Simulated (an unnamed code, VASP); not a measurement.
## Ca (Ca strained to the junction's net): VASP beside the unnamed code

One calculation is typed for both programs; each brings its own data sets. How far apart do they land? The structure shown is the end of the unnamed-code relaxation below.

Main program and level: unnamed code; plane waves, with VASP 6.6.1 beside it; PBE.

## Step 1: The structure

Symmetry: R-3m, No. 166, trigonal system. Conventional cell: a = 3.882 Å, b = 3.882 Å, c = 9.564 Å, α = 90.00°, β = 90.00°, γ = 120.00°. Nearest to Ca lie 12 Ca at 3.88 to 3.90 Å.

Coordinates:

```cif
data_structure
_symmetry_space_group_name_H-M 'P 1'
_symmetry_Int_Tables_number 1
_cell_length_a 3.8820
_cell_length_b 3.8820
_cell_length_c 9.5637
_cell_angle_alpha 90.000
_cell_angle_beta 90.000
_cell_angle_gamma 120.000
_cell_volume 124.82
loop_
_atom_site_label
_atom_site_type_symbol
_atom_site_fract_x
_atom_site_fract_y
_atom_site_fract_z
_atom_site_occupancy
Ca1 Ca 0.00000 0.00000 0.00000 1
Ca2 Ca 0.33333 0.66667 0.33333 1
Ca3 Ca 0.66667 0.33333 0.66667 1
```

## Step 2: unnamed code: relaxation, PBE

The unnamed code runs on its default PAW (the set named soft_2) files.

This run makes the geometry at which the two programs are then compared.

input.yaml reads:

```yaml
crystal:
  lattice:
    - [3.882, 0.0, 0.0]
    - [-1.941, 3.3619106175, 0.0]
    - [0.0, 0.0, 9.5973213512]
  atoms:
    - { symbol: Ca, position: [0.0, 0.0, 0.0] }
    - { symbol: Ca, position: [0.3333333333, 0.6666666667, 0.3333333333] }
    - { symbol: Ca, position: [0.6666666667, 0.3333333333, 0.6666666667] }
kpoints:
  mp_grid: { grid: [12, 12, 3] }
scf:
  occupations: { method: fermi_dirac, width: 0.1 }
  max_iter: 150
hamiltonian:
  xc: pbe
relax:
  f_tol: 0.01
  max_steps: 40
  cell: { fix: [a, b, angles] }
```

Command:

```
$ dft run input.yaml --threads 4 --pin off --max-ram 16384MiB --backend cpu --events-out ev --progress --plain --runs-dir out
```

Numbers of over 12 decimals in the logs are rounded to 6 here.

What it wrote:

```text
Engine: dft, aarch64-unknown-linux-gnu
Pseudopotentials: kind: paw
Pseudopotential: Ca, paw, valence charge 10, recommended cutoff 420 eV (normal), Ca.paw
Functional definition: PBE
  parameter kappa = 0.804
  parameter beta = 0.066725
  exchange = pbe_x(kappa = kappa, mu = beta*pi^2/3)
  correlation = pbe_c(beta = beta)
Crystal: 3 atoms, lattice volume = 125.254 Å³
Basis set: ecut = 420 eV, 2517 PW (Γ), exchange–correlation on 54×54×144 points (8 copies of the dense FFT grid, shifted against one another)
Bands: 19, of which v1, the nominal top of the filled ones, is band 15 counted from 1 (14 counted from 0)
Symmetry: 36 space group operations
Space group: R-3m (ITA 166), of the structure as read, at distance tolerance 5.0e-5 Å
k-points: 50 of 432
Non-local potential: Ca, projectors of the file, l = 0: 3, l = 1: 2, l = 2: 2
PAW form: soft (Blöchl's): semilocal exchange-correlation on the pseudo side does not see the compensation charge
PAW one-centre angular grid: Ca, 110 points (default); XC on 64 Gauss nodes
Initial density: superposition of atomic densities (neutral atoms: chi_scale 0, normalization atom), corrected by the library's trained network
Initial wavefunctions: pseudopotential atomic-orbital guess
Functional: x = pbe(κ = 0.804, μ = 0.219515), c = pbe(β = 0.066725)
SCF iter   1: F=—  HF=-5450.641755 eV  |F-HF|=—  |Δ(HF+E_count)|=         —  Δρ=7.27e-4  dr2=5.93e-4  ethr=1.77e-3  ⟨swp⟩=8.4  Hψ=11288  notcnv=0
automatic band count: the SCF goes on with 23 bands, as 19 were too few: the levels above may hold too much charge
preconditioner: auto → Kerker (q_TF=auto, 2.150 Å⁻¹)  [metal: Δε(μ)=0.010 eV  Ē_g=2.885 eV  σ=0.100 eV  W_gap=0.02  n_scr=24 (ndim 8)  ℏωp=8.1 eV  f_vac=0.000  D(μ)=3.68/eV (n_scr^D=36)]
SCF iter   2: F=—  HF=-5450.643040 eV  |F-HF|=—  |Δ(HF+E_count)|=   1.29e-3  Δρ=3.96e-4  dr2=1.54e-4  ethr=1.98e-6  ⟨swp⟩=2.7  Hψ=2342  notcnv=0
SCF iter   3: F=—  HF=-5450.643262 eV  |F-HF|=—  |Δ(HF+E_count)|=   2.22e-4  Δρ=1.06e-4  dr2=2.48e-5  ethr=5.14e-7  ⟨swp⟩=2.0  Hψ=1336  notcnv=0
SCF iter   4: F=—  HF=-5450.643256 eV  |F-HF|=—  |Δ(HF+E_count)|=   6.14e-6  Δρ=4.46e-5  dr2=4.18e-6  ethr=8.26e-8  ⟨swp⟩=2.0  Hψ=1307  notcnv=0
SCF iter   5: F=—  HF=-5450.643256 eV  |F-HF|=—  |Δ(HF+E_count)|=   2.06e-7  Δρ=9.26e-6  dr2=1.97e-7  ethr=1.39e-8  ⟨swp⟩=2.0  Hψ=1297  notcnv=0
SCF iter   6: F=-5450.643256 eV  HF=-5450.643256 eV  |F-HF|=2.48e-9  |Δ(HF+E_count)|=   3.18e-9  Δρ=2.92e-6  dr2=2.00e-8  ethr=3.33e-10  ⟨swp⟩=4.0  Hψ=3050  notcnv=0
SCF 1 converged in 6 iterations: F = -5450.643256 eV  dr2 = 2.00e-8
  greatest PAW one-centre occupation: 0.996 electrons in one spin orbital (limit 2), on the Ca atom at site 2 (counted from 0), in its partial waves of l = 0
relax step   1: F+E_penalty+E_count = -5450.64325604 eV  Δ(F+E_penalty+E_count) = +0.000e0 eV  max|allowed force component| = 1.163e-25 eV/Å  Δτ_max = 0.0000 Å  P = +0.181 GPa  Ω = 125.254 Å³  fix = [a, b, alpha, beta, gamma]  reactions: a +0.340, b +0.340 GPa  (6 SCF iters, dr2 threshold 1.00e-7 eV, accepted)
[...]
relax step   2: F+E_penalty+E_count = -5450.64339790 eV  Δ(F+E_penalty+E_count) = -1.419e-4 eV  max|allowed force component| = 1.294e-26 eV/Å  Δτ_max = 0.0000 Å  P = +0.210 GPa  Ω = 125.048 Å³  energy of the carried Pulay correction = +8.124e-6 eV  fix = [a, b, alpha, beta, gamma]  reactions: a +0.352, b +0.352 GPa  (3 SCF iters, dr2 threshold 4.63e-8 eV, accepted)
[...]
relax step   3: F+E_penalty+E_count = -5450.64345908 eV  Δ(F+E_penalty+E_count) = -6.118e-5 eV  max|allowed force component| = 9.891e-28 eV/Å  Δτ_max = 0.0000 Å  P = +0.244 GPa  Ω = 124.816 Å³  energy of the carried Pulay correction = +1.733e-5 eV  fix = [a, b, alpha, beta, gamma]  reactions: a +0.365, b +0.365 GPa  (4 SCF iters, dr2 threshold 1.30e-8 eV, accepted)
[...]
relax step   4: F+E_penalty+E_count = -5450.64344067 eV  Δ(F+E_penalty+E_count) = +1.841e-5 eV  max|allowed force component| = 5.393e-27 eV/Å  Δτ_max = 0.0000 Å  P = +0.244 GPa  Ω = 124.816 Å³  fix = [a, b, alpha, beta, gamma]  reactions: a +0.365, b +0.365 GPa  stress off target by 7.43e-4 GPa on what of the cell is left free  SCF on the basis re-selected at this cell (its energy is not comparable with the rows above)  (4 SCF iters)
basis re-selected at this cell: Δ(F+E_penalty+E_count) = +1.841e-5 eV, ΔP = -0.000 GPa vs the last step (what re-selecting the basis moved, of the pressure what is left beyond the Pulay correction that the steps carried, after the strain that the cell walked since its last selection, with what the two solves' SCF thresholds leave and, on support functions, any second-order correction that the steps lacked; it is no measure of the basis error at this ecutwfc). The dense FFT grid was sized anew with the basis: this SCF ran on 27×27×64 points, the steps before it on 27×27×72, so part of this shift can come from that change (see relax.cell in the input reference). [rest of the remark cut]
SCF converged after 4 iterations
Free energy (F): -5450.643441 eV
Harris-Foulkes:  -5450.643441 eV  (|F-HF|=3.64e-12)
Internal energy: -5450.524583 eV  (E = F + TS)
E sigma→0 (E₀):  -5450.584012 eV
Entropy (-TS):   -0.118858 eV (-39.619 meV/atom)
Fermi energy:    5.049903 eV
--- Per-component energies (eV) ---
  E_band       = -521.822486
  E_kinetic    = 827.070832
  E_local      = -2533.174663  (includes V_loc(G=0)·N_el)
  E_nonlocal   = 191.041566
  E_hartree    = 847.522380
  E_xc         = -407.849417
  E_vxc        = -508.374807  (∫ρ·V_xc dr)
  E_paw        = -2574.753801  (= ΣΔE_a)
  E_vpaw       = -193.430164  (= ΣTr[D̂ρ^β])
  E_aug_tail   = -0.000018  (compensation charges beyond the density's cutoff)
  E_ewald      = -1800.381462
  E_smearing   = -0.118858  (= −TS)
  E_closure    = 0.000000  (closes the sum)
  Σ components = -5450.643441   (vs F -5450.643441, Δ=0.00e0)
--- Forces (eV/Å), atoms counted from 1 ---
  atom   1  Ca    -0.00000000    -0.00000000     0.00000000
  atom   2  Ca    -0.00000000     0.00000000     0.00000000
  atom   3  Ca     0.00000000     0.00000000    -0.00000000
  max |Σ_I F_I| component: 8.09e-27 eV/Å
--- Stress (GPa, compression-positive) ---
        0.365020      -0.000000       0.000000
       -0.000000       0.365020       0.000000
        0.000000       0.000000       0.000743
  P = ⅓ Tr σ = 0.2436 GPa (2.436 kbar)
--- Relaxed structure (3 steps of the walk, 3 accepted, 1 SCFs on fresh bases) ---
  F+E_penalty+E_count = -5450.64344067 eV   max|allowed force component| = 5.393e-27 eV/Å   (the final SCF, on the basis selected at the relaxed cell)
  cell:  # Å, volume = 124.8158 Å³
    - [3.882000, 0, 0]
    - [-1.941000, 3.361911, 0]
    - [0, 0, 9.563745]
  atoms:
    - { symbol: Ca, position: [0, 0, 0.0] }
    - { symbol: Ca, position: [0.333333, 0.666667, 0.333333] }
    - { symbol: Ca, position: [0.666667, 0.333333, 0.666667] }
```

It took 5.1 s on 4 threads of Arm Neoverse V2, shared host; peak memory 0.45 GiB.

In the SCF lines HF is the Harris–Foulkes energy and dr2 the Hartree energy of the density residual, in eV; the loop may stop once dr2 is under the threshold and the program's other checks hold. Hψ counts applications of the Hamiltonian.

## Step 3: VASP: single point, PBE

The same cell, functional, mesh and smearing now go to VASP, with its own data sets.

Lines of VASP's logs that name or quote its potential files are left out.

INCAR reads:

```
PREC     = Accurate       # precision mode
ENCUT    = 520            # plane-wave cutoff, eV
EDIFF    = 1E-6           # SCF threshold, eV
ISMEAR   = -1             # smearing method
SIGMA    = 0.1            # smearing width, eV
LREAL    = F              # projectors in reciprocal space
LASPH    = T              # aspherical terms in the spheres
NELM     = 80             # most SCF steps
ALGO     = Normal         # electronic algorithm
ISIF     = 2              # what is computed and relaxed
LWAVE    = F              # write WAVECAR
LCHARG   = F              # write CHGCAR
GGA      = PE             # functional
NBANDS   = 22             # bands
```

POSCAR reads:

```
Ca
1.0
    3.8820000000      0.0000000000      0.0000000000
   -1.9410000000      3.3619106175      0.0000000000
    0.0000000000      0.0000000000      9.5637451282
Ca
3
Direct
    0.0000000000      0.0000000000      0.0000000000
    0.3333333333      0.6666666667      0.3333333333
    0.6666666667      0.3333333333      0.6666666667
```

KPOINTS reads:

```
regular mesh
0
Gamma
  12 12 3
```

The projector-augmented-wave data sets are Ca_sv (PBE family, release 64).

Command:

```
$ mpirun -np 1 vasp_std > vasp.out
```

What it wrote:

```text
[banner, memory and clock lines left out]
POSCAR found type information on POSCAR Ca
 POSCAR found :  1 types and       3 ions
 LDA part: xc-table for (Slater+PW92), standard interpolation
 POSCAR, INCAR and KPOINTS ok, starting setup
 FFT: planning ... GRIDC
 FFT: planning ... GRID_SOFT
 FFT: planning ... GRID
 WAVECAR not read
 entering main loop
N       E                     dE             d eps       ncg     rms          rms(c)
DAV:   1     0.279582204906E+03    0.27958E+03   -0.14629E+04  2208   0.125E+03
DAV:   2     0.945407490370E+01   -0.27013E+03   -0.26579E+03  2344   0.367E+02
DAV:   3    -0.469352329731E+01   -0.14148E+02   -0.13769E+02  4142   0.631E+01
DAV:   4    -0.583954956402E+01   -0.11460E+01   -0.11372E+01  3286   0.156E+01
DAV:   5    -0.588425089575E+01   -0.44701E-01   -0.44654E-01  3318   0.335E+00    0.391E+00
DAV:   6    -0.585965219475E+01    0.24599E-01   -0.65068E-02  3152   0.195E+00    0.229E+00
DAV:   7    -0.585237410013E+01    0.72781E-02   -0.45347E-02  2680   0.212E+00    0.191E-01
DAV:   8    -0.585132793122E+01    0.10462E-02   -0.50108E-03  3062   0.568E-01    0.123E-01
DAV:   9    -0.585141704781E+01   -0.89117E-04   -0.57716E-04  3876   0.954E-02    0.102E-01
DAV:  10    -0.585150868560E+01   -0.91638E-04   -0.22075E-04  2764   0.163E-01    0.816E-02
DAV:  11    -0.585148123121E+01    0.27454E-04   -0.28433E-05  3052   0.474E-02    0.387E-02
DAV:  12    -0.585147517839E+01    0.60528E-05   -0.63189E-06  3146   0.210E-02    0.174E-02
DAV:  13    -0.585147155054E+01    0.36279E-05   -0.17956E-06  1994   0.138E-02    0.256E-03
DAV:  14    -0.585147150273E+01    0.47805E-07   -0.41769E-07  1784   0.498E-03
   1 F= -.58514715E+01 E0= -.57920985E+01  d E =-.118746E+00
```

From OUTCAR (step 3):

```text
 ion  position               nearest neighbor table
   1  0.000  0.000  0.000-
   2  0.333  0.667  0.333-
   3  0.667  0.333  0.667-

   3 primitive cells build up your supercell.

   3 primitive cells build up your supercell.

----------------------------------------------------------------------------------------

  volume of cell :      41.6053

  direct lattice vectors                    reciprocal lattice vectors
     1.941000000 -1.120636872  3.187915042     0.257599176 -0.148724953  0.104561548
    -0.000000000  2.241273745  3.187915042    -0.000000000  0.297449907  0.104561548
    -1.941000000 -1.120636873  3.187915043    -0.257599176 -0.148724953  0.104561548

 Following reciprocal coordinates:
            Coordinates               Weight
  0.000000  0.000000  0.000000      1.000000
  0.083333  0.000000  0.000000      6.000000
  0.166667  0.000000  0.000000      6.000000
  0.250000  0.000000  0.000000      6.000000
  0.333333  0.000000  0.000000      6.000000
  0.416667  0.000000  0.000000      6.000000
  0.500000  0.000000  0.000000      3.000000
  0.083333  0.083333  0.000000      6.000000
  0.166667  0.083333  0.000000     12.000000
  0.250000  0.083333  0.000000     12.000000
  0.333333  0.083333  0.000000     12.000000
  0.416667  0.083333  0.000000     12.000000
  0.166667  0.166667  0.000000      6.000000
  0.250000  0.166667  0.000000     12.000000
  0.333333  0.166667  0.000000     12.000000
  0.416667  0.166667  0.000000      6.000000
  0.250000  0.250000  0.000000      6.000000
  0.333333  0.250000  0.000000     12.000000
  0.333333  0.333333  0.000000      2.000000
[...]
14       1.6105      1.96817
     15       1.7437      1.88452
     16       2.0639      0.79822
     17       2.5914      0.00678
     18       2.7842      0.00099
     19       3.0299      0.00008
     20       3.3982      0.00000
     21       3.6340      0.00000
     22       4.7411      0.00000

 k-point    16 :       0.4167    0.1667    0.0000
  band No.  band energies     occupation
      1     -39.9421      2.00000
      2     -39.9421      2.00000
      3     -39.9395      2.00000
      4     -21.0008      2.00000
      5     -20.9969      2.00000
      6     -20.9969      2.00000
      7     -20.9433      2.00000
      8     -20.9350      2.00000
      9     -20.9350      2.00000
     10     -20.9235      2.00000
     11     -20.9046      2.00000
     12     -20.9046      2.00000
     13       1.3415      1.99781
     14       1.3415      1.99781
     15       1.8018      1.80253
     16       2.3096      0.10767
     17       2.3096      0.10767
     18       2.5629      0.00900
     19       2.9215      0.00025
     20       3.4820      0.00000
     21       3.4820      0.00000
     22       4.7065      0.00000

 k-point    17 :       0.2500    0.2500    0.0000
  band No.  band energies     occupation
      1     -39.9441      2.00000
      2     -39.9406      2.00000
      3     -39.9406      2.00000
      4     -20.9912      2.00000
      5     -20.9912      2.00000
      6     -20.9798      2.00000
      7     -20.9461      2.00000
      8     -20.9461      2.00000
      9     -20.9355      2.00000
     10     -20.9171      2.00000
     11     -20.9171      2.00000
     12     -20.8953      2.00000
     13       0.5066      2.00000
     14       1.6749      1.94026
     15       1.6749      1.94026
     16       2.4115      0.04027
     17       2.4115      0.04027
     18       2.9971      0.00012
     19       3.1647      0.00002
     20       3.1647      0.00002
     21       3.4652      0.00000
     22       4.7878      0.00000

 k-point    18 :       0.3333    0.2500    0.0000
  band No.  band energies     occupation
      1     -39.9420      2.00000
      2     -39.9408      2.00000
      3     -39.9399      2.00000
      4     -20.9888      2.00000
      5     -20.9881      2.00000
      6     -20.9844      2.00000
      7     -20.9568      2.00000
      8     -20.9536      2.00000
      9     -20.9502      2.00000
     10     -20.9176      2.00000
     11     -20.9109      2.00000
     12     -20.9030      2.00000
     13       1.2310      1.99927
     14       1.8916      1.57614
     15       2.0052      1.08876
     16       2.2172      0.25070
     17       2.3969      0.04644
     18       2.7209      0.00186
     19       2.9263      0.00024
     20       3.1435      0.00003
     21       3.1579      0.00002
     22       4.8461      0.00000

 [... further k-points ...]

------------------------ aborting loop because EDIFF is reached ----------------------------------------

  FORCE on cell =-STRESS in cart. coord.  units (eV):
  Direction    XX          YY          ZZ          XY          YZ          ZX
  --------------------------------------------------------------------------------------
  augment    72.39888    72.39888    72.39003    -0.00000     0.00000     0.00000
  -------------------------------------------------------------------------------------
  Total        0.2918870      0.2918870      0.0081239     -0.0000000      0.0000000     -0.0000000
  in kB        3.7467582      3.7467582      0.1042814     -0.0000000      0.0000000     -0.0000000
  external PRESSURE =       2.5325993 kB  Pullay stress =       0.0000000 kB

 VOLUME and BASIS-vectors are now :
 -----------------------------------------------------------------------------
  energy-cutoff  :      520.00
  volume of cell :      124.82
      direct lattice vectors                 reciprocal lattice vectors
     3.882000000  0.000000000  0.000000000     0.257599176  0.148724953  0.000000000
    -1.941000000  3.361910617  0.000000000     0.000000000  0.297449907  0.000000000
     0.000000000  0.000000000  9.563745128     0.000000000  0.000000000  0.104561548

 POSITION                                       TOTAL-FORCE (eV/Angst)
 -----------------------------------------------------------------------------------
      0.00000      0.00000      0.00000        -0.000000      0.000000      0.000000
     -0.00000      2.24127      3.18792         0.000000      0.000000      0.000000
      1.94100      1.12064      6.37583         0.000000     -0.000000     -0.000000
 -----------------------------------------------------------------------------------
    total drift:                                0.000000     -0.000000      0.000000

  FREE ENERGIE OF THE ION-ELECTRON SYSTEM (eV)
  ---------------------------------------------------
  free  energy   TOTEN  =        -5.8514715027 eV

  energy  without entropy=       -5.7327255265  energy(sigma->0) =       -5.79209851

[... 6 further parts left out ...]
```

The run ends at a pressure of 0.25 GPa.

## Step 4: Comparison

Known differences besides the potentials themselves: the cutoff is 420 eV in the unnamed code and 520 eV in VASP; the unnamed code's pressure holds a Pulay correction, VASP's none. Total energies have different zeros and are not compared.

The two programs side by side:

| quantity | unnamed code | VASP | difference |
| --- | --- | --- | --- |
| pressure (GPa) | 0.24 | 0.25 | -0.01 |

## Step 5: What came out

| Quantity | Value |
| --- | --- |
| difference in pressure (single point, PBE) | -0.0097 GPa |

In words: The difference in pressure is -0.0097 GPa (single point, PBE), within the 1 GPa picked in this series as the mark of a large difference. 1 further pair of this series is not shown here. Such differences can come from data sets, numerical settings and the points named under the comparisons, not from the functional's error against experiment.

[Lines on the potential files, build, host, timing and source positions are cut from VASP's logs without a mark.]

[Logs are printed without paths, hosts, clocks, repeated set-up lines and the standing remarks that a program may print on its own settings, such as how far it seeks lower states.]

[Hosts, paths, dates, database ids (printed as entryN), source tags and the programs' standing remarks are cut or masked in the printed files.]

[VASP runs that did not converge can be left out without a line of their own.]
